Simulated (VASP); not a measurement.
# Ge₂Sb₂Te₅: self-consistent run

Ge₂Sb₂Te₅, P3m1 (no. 156), 9 atoms in the cell. PBEsol; PAW potentials Te, Sb, Ge_d (PBE set).

The cell is changed on purpose: last atom moved by 0.08 Å along z, cell strained by +1.5% along z.

What the run is for: forces.

## Input

INCAR:
```
SYSTEM = Ge2Sb2Te5
ADDGRID = .FALSE.
ALGO = Normal
EDIFF = 1E-8
EFERMI = MIDGAP
ENCUT = 650
GGA = PS
GGA_COMPAT = .FALSE.
ISIF = 2
ISMEAR = 0
KPAR = 2
LASPH = .TRUE.
LCHARG = .FALSE.
LREAL = .FALSE.
LWAVE = .FALSE.
NBANDS = 68
NELM = 120
PREC = Accurate
SIGMA = 0.03
```

KPOINTS:
```
Automatic mesh
0
Gamma
  9 9 2
  0 0 0
```

POSCAR:
```
Ge2Sb2Te5
1.0
    4.2940644248      0.0000000000      0.0000000000
   -2.1470322124      3.7187688774      0.0000000000
    0.0000000000      0.0000000000     17.3578661900
Te Sb Ge
5 2 2
Direct
    0.6666666700      0.3333333300      0.4198920000
    0.3333333300      0.6666666700      0.5801080000
    0.3333333300      0.6666666700      0.2015420000
    0.6666666700      0.3333333300      0.7984580000
    0.0000000000      0.0000000000      0.0000000000
    0.0000000000      0.0000000000      0.3200680000
    0.0000000000      0.0000000000      0.6799320000
    0.6666666700      0.3333333300      0.1028950000
    0.3333333300      0.6666666700      0.9017829900
```

Commands:
```
cat potpaw_PBE.64/Te/POTCAR potpaw_PBE.64/Sb/POTCAR potpaw_PBE.64/Ge_d/POTCAR > POTCAR
mpirun -np 2 vasp_std > vasp.out
```

## Result

- Pressure (GPa): -2.87
- Gap on the mesh (eV): 0.295
- Fermi level (eV): 6.068

Levels at the zone centre (eV from the valence top there):

| 1 | 2 | 3 |
|---|---|---|
| -0.818 | 0.000 | 0.295 |

The largest force is 0.251 eV/A.

VASP 6.6.1 took 332 s on 2 cores (Intel Xeon 6975P-C (Granite Rapids)), a shared host.
